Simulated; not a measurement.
Theory: DFT PBE, scalar-relativistic, plane waves, PAW. All cells share a 420 eV cutoff and Γ-centred k meshes spaced at most about 0.3 Å⁻¹ (about 0.25 or finer for metals, 2π included). No spin polarisation.

Temperature and zero-point effects are left out.

Compare these two cells of SbO₄, each relaxed at this level.

A.

```yaml
crystal:
  lattice:
    - [5.12059, 0.00000, 0.00000]
    - [0.00000, 10.50372, 0.00000]
    - [0.00000, 0.00000, 2.95922]
  atoms:
    - { symbol: Sb, position: [0.50000, 0.50000, 0.50000] }
    - { symbol: Sb, position: [0.00000, 0.00000, 0.00000] }
    - { symbol: O, position: [0.07518, 0.55102, 0.50000] }
    - { symbol: O, position: [0.92482, 0.44898, 0.50000] }
    - { symbol: O, position: [0.44645, 0.37656, 0.00000] }
    - { symbol: O, position: [0.55355, 0.62344, 0.00000] }
    - { symbol: O, position: [0.57518, 0.94898, 0.00000] }
    - { symbol: O, position: [0.42482, 0.05102, 0.00000] }
    - { symbol: O, position: [0.05355, 0.87656, 0.50000] }
    - { symbol: O, position: [0.94645, 0.12344, 0.50000] }
```

B.

```yaml
crystal:
  lattice:
    - [2.74754, -2.72975, 0.00000]
    - [2.74754, 2.72975, 0.00000]
    - [-0.92757, 0.00000, 4.89182]
  atoms:
    - { symbol: Sb, position: [0.00000, 0.00000, 0.00000] }
    - { symbol: O, position: [0.00000, 0.50000, 0.00000] }
    - { symbol: O, position: [0.50000, 0.00000, 0.00000] }
    - { symbol: O, position: [0.09931, 0.09931, 0.44005] }
    - { symbol: O, position: [0.90069, 0.90069, 0.55995] }
```

Question: Which would you expect to be lower, and how large is the difference?

Answer: A is lower, by 50 meV/atom. A has space group Pnnm (No. 58), 15.9 Å³/atom and no gap on its mesh; B has space group C2/m (No. 12), 14.7 Å³/atom and no gap. Counting O atoms around Sb (those within 1.25 times the shortest such distance or 1.15 times the sum of covalent radii; a plus sign parts nearer from farther groups), A and B both have Sb 4+2. A holds Sb–Sb chains (shortest 2.96 Å) and O–O pairs (shortest 1.32 Å, as in superoxide); B holds O–O pairs (shortest 1.34 Å, as in superoxide). Both come from invented guesses.

No dispersion correction is applied, so the spacing and binding between layers, chains or molecules are poorly described (Pnnm), and this can change margins and order among such cells. These runs have no spin–orbit coupling, which can matter for Sb. In C2/m an odd number of electrons in the primitive cell allows no gap without spin; a larger cell or a magnetic state could open one. A magnetic state wasn't ruled out in cells without spin, among them C2/m. Cells relaxed within their symmetry can be saddle points.

Both cells are best read as pentavalent antimony with two oxide ions and one superoxide per formula unit, a count that balances and matches the O–O distances of 1.32 and 1.34 Å. The four nearer oxygens around Sb are oxides and the two farther ones belong to the dioxygen units, whose charge is spread over two atoms and which bind more weakly. The missing gap then probably reflects the half-filled π* level of superoxide rather than metallic antimony. Likewise, the Sb–Sb contact of 2.96 Å in A is the repeat of an edge-sharing octahedral chain; with the Sb valence shell emptied, it needs no metal–metal bond.

Since the bonding units are the same, the 50 meV/atom probably comes from how the oxides link the octahedra. B forces them into linear Sb–O–Sb bridges, whereas A lets them bend, which usually suits a main-group cation, and this seems to outweigh the cation repulsion across shared edges. The ordering says nothing about stability against loss of O₂ to a lower antimony oxide.
